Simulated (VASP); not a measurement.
# NiSi₂: relaxed cell and band gap, by functional

NiSi₂, Fm-3m (no. 225), 3 atoms in the cell.

| Functional | Volume (Å³/atom) | Change from the starting volume (fraction) | Gap, path and mesh (eV) | Moment (μB/cell) |
|---|---|---|---|---|
| TPSS | 13.06 | -0.008 | 0.00 | 0.03 |
| revTPSS | 12.92 | -0.019 | 0.00 | 0.03 |
| MS0 | 13.05 | -0.008 | 0.00 | 0.10 |
| MS2 | 13.02 | -0.011 | 0.00 | 0.04 |
| SCAN | 12.95 | -0.016 | 0.00 | 0.04 |

## Input of the first row

INCAR.step1:
```
SYSTEM = Si2Ni
ALGO = Normal
EDIFF = 1E-5
ENCUT = 600
GGA = PE
GGA_COMPAT = .FALSE.
ISIF = 2
ISMEAR = 0
ISPIN = 2
KPAR = 4
LASPH = .TRUE.
LCHARG = .FALSE.
LMAXMIX = 4
LORBIT = 11
LREAL = .FALSE.
LWAVE = .TRUE.
MAGMOM = 1 0 0
NELM = 150
PREC = Accurate
SIGMA = 0.02
```

INCAR.step2, as INCAR.step1 but for:
```
- EDIFF = 1E-5
- GGA = PE
- ISIF = 2
- LWAVE = .TRUE.
+ EDIFF = 1E-7
+ EDIFFG = -0.005
+ IBRION = 2
+ ISIF = 3
+ ISTART = 1
+ LMIXTAU = .TRUE.
+ LWAVE = .FALSE.
+ METAGGA = TPSS
+ NSW = 60
```

INCAR.step3, as INCAR.step2 but for:
```
- ISTART = 1
- NSW = 60
+ NSW = 40
```

INCAR.step4, as INCAR.step3 but for:
```
- EDIFFG = -0.005
- IBRION = 2
- ISIF = 3
- NSW = 40
+ ISIF = 2
+ NBANDS = 20
```

KPOINTS:
```
k-points
0
Gamma
  7 7 7
```

KPOINTS_OPT:
```
path GXWKGLUWLK,UX
8
line-mode
reciprocal
 0.0000000000  0.0000000000  0.0000000000  G
 0.5000000000  0.0000000000  0.5000000000  X

 0.5000000000  0.0000000000  0.5000000000  X
 0.5000000000  0.2500000000  0.7500000000  W

 0.5000000000  0.2500000000  0.7500000000  W
 0.3750000000  0.3750000000  0.7500000000  K

 0.3750000000  0.3750000000  0.7500000000  K
 0.0000000000  0.0000000000  0.0000000000  G

 0.0000000000  0.0000000000  0.0000000000  G
 0.5000000000  0.5000000000  0.5000000000  L

 0.5000000000  0.5000000000  0.5000000000  L
 0.6250000000  0.2500000000  0.6250000000  U

 0.6250000000  0.2500000000  0.6250000000  U
 0.5000000000  0.2500000000  0.7500000000  W

 0.5000000000  0.2500000000  0.7500000000  W
 0.5000000000  0.5000000000  0.5000000000  L

 0.5000000000  0.5000000000  0.5000000000  L
 0.3750000000  0.3750000000  0.7500000000  K

 0.6250000000  0.2500000000  0.6250000000  U
 0.5000000000  0.0000000000  0.5000000000  X
```

POSCAR.step1:
```
Si2Ni
1.0
    0.0000000000      2.7030000000      2.7030000000
    2.7030000000      0.0000000000      2.7030000000
    2.7030000000      2.7030000000      0.0000000000
Ni Si
1 2
Direct
    0.0000000000      0.0000000000      0.0000000000
    0.7500000000      0.7500000000      0.7500000000
    0.2500000000      0.2500000000      0.2500000000
```

Commands (each step's output is kept before the next begins):
```
cat potpaw_PBE.64/Ni/POTCAR potpaw_PBE.64/Si/POTCAR > POTCAR
cp INCAR.step1 INCAR
cp POSCAR.step1 POSCAR
mpirun -np 4 vasp_std > vasp.out
cp INCAR.step2 INCAR
mpirun -np 4 vasp_std > vasp.out
cp CONTCAR POSCAR
rm WAVECAR CHG
cp INCAR.step3 INCAR
mpirun -np 4 vasp_std > vasp.out
cp CONTCAR POSCAR
rm WAVECAR CHG
cp INCAR.step4 INCAR
mpirun -np 4 vasp_std > vasp.out
```

Changes of the last row against the first:
```
(steps 2 and 3 and 4)
- METAGGA = TPSS
+ METAGGA = SCAN
```

VASP 6.6.1 took 179 s on 4 cores (Intel Xeon 6975P-C (Granite Rapids)), a shared host.
